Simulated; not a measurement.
**MgCl4: start and end of a relaxation**

The guess for MgCl4 was proposed by analogy with related compounds (R-3m, No. 166). Its size is a guess.

POSCAR.start

```
Mg Cl
1.0
     1.82000    1.05078   10.93333
    -1.82000    1.05078   10.93333
     0.00000   -2.10155   10.93333
Mg Cl
1 4
Direct
  0.00000 0.00000 0.00000
  0.70850 0.70850 0.70850
  0.29150 0.29150 0.29150
  0.47000 0.47000 0.47000
  0.53000 0.53000 0.53000
```

The calculation used DFT PBE, scalar-relativistic, plane waves, PAW. Cutoff 420 eV, Gaussian smearing, Γ-centred meshes. Cell and atoms relax first on a coarse mesh, the cell is then made exact in the group found at 0.06 to 0.08 Å, and last on a converged mesh; the steps can't lower the symmetry of their start. No spin polarisation.

POSCAR.end

```
Mg Cl
1.0
     1.87543    1.08278   12.09705
    -1.87543    1.08278   12.09705
     0.00000   -2.16556   12.09705
Mg Cl
1 4
Direct
  0.00000 0.00000 0.00000
  0.70372 0.70372 0.70372
  0.29628 0.29628 0.29628
  0.47243 0.47243 0.47243
  0.52757 0.52757 0.52757
```

The symmetry stays R-3m (No. 166). The volume per atom grows by 17.5 %, from 25.1 to 29.5 Å³. The shortest distance goes from 1.97 Å (Cl–Cl) to 2.00 Å (Cl–Cl).

```
Volume per atom                             : 29.5 Å³
Density                                     : 1.9 g/cm³
Formation energy                            : −1.130 eV/atom
Gap on the 12×12×12 mesh of the 5-atom cell : 1.94 eV
```

Energies over the elements count from the elements' standard structures at the same level (Cl₂ as a molecule), with no fitted energy shifts.

The last run used Gaussian smearing of 0.02 eV. Weakly bound directions are ill-defined at this level, which has no dispersion term. Kohn–Sham gaps at this level usually fall short of measured ones. A later test with randomly moved atoms led to a structure 26 meV/atom lower, so this end is a saddle point or a shallow minimum. Another cell of the same search, in P1, lies 26 meV/atom lower, so this cell isn't the stable form at this level.

Timing: 3 of the runs behind this (PBE cell relaxation; inputs of 5 to 10 atoms) needed 6.9 s to 11 min of wall time each, on one thread of AMD EPYC 9R45 (Zen 5). Launch command: `dft run input.yaml --threads 1 --pin off --max-ram 2560MiB --backend cpu --events-out ev --progress --plain --runs-dir out`. The hosts were shared with other jobs. The program was a development build.
